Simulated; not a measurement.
Structure optimisation: hafnium, diamond

Computed with DFT, BLYP, plane waves (420 eV) with PAW, scalar-relativistic. (PAW data from PBE, frozen cores regenerated.)

k-point mesh 9×9×9, Fermi-Dirac smearing 0.1 eV, no spin polarisation. Cell and atoms relax.

Starting structure:

```yaml
crystal:
  lattice:
    - [0.00000, 3.11458, 3.11458]
    - [3.11458, 0.00000, 3.11458]
    - [3.11458, 3.11458, 0.00000]
  atoms:
    - { symbol: Hf, position: [0.12500, 0.12500, 0.12500] }
    - { symbol: Hf, position: [0.87500, 0.87500, 0.87500] }
```

Question: What cell does the relaxation end in?

Answer: Fd-3m with a = 6.689 Å; 37.42 Å³ per atom against 30.21 at the start (23.8 %).

Question: How much energy does the relaxation gain?

Answer: 148.2 meV per atom.

Path of the relaxation (the plane waves are chosen anew near the end, which can shift the energy a little):

```tsv
step	E − E(final) (meV/atom)	V (Å³/atom)	P (GPa)	max force (eV/Å)
0	148.24	30.213	7.36	0.000
1	17.95	34.851	2.15	0.000
2	1.65	37.203	0.17	0.000
3	1.58	37.416	0.00	0.000
4	0.00	37.416	0.04	0.000
```

The BLYP relaxation behind this (2 atoms in its input) needed 9.7 s on 2 threads (processor not recorded). The program was a development build.
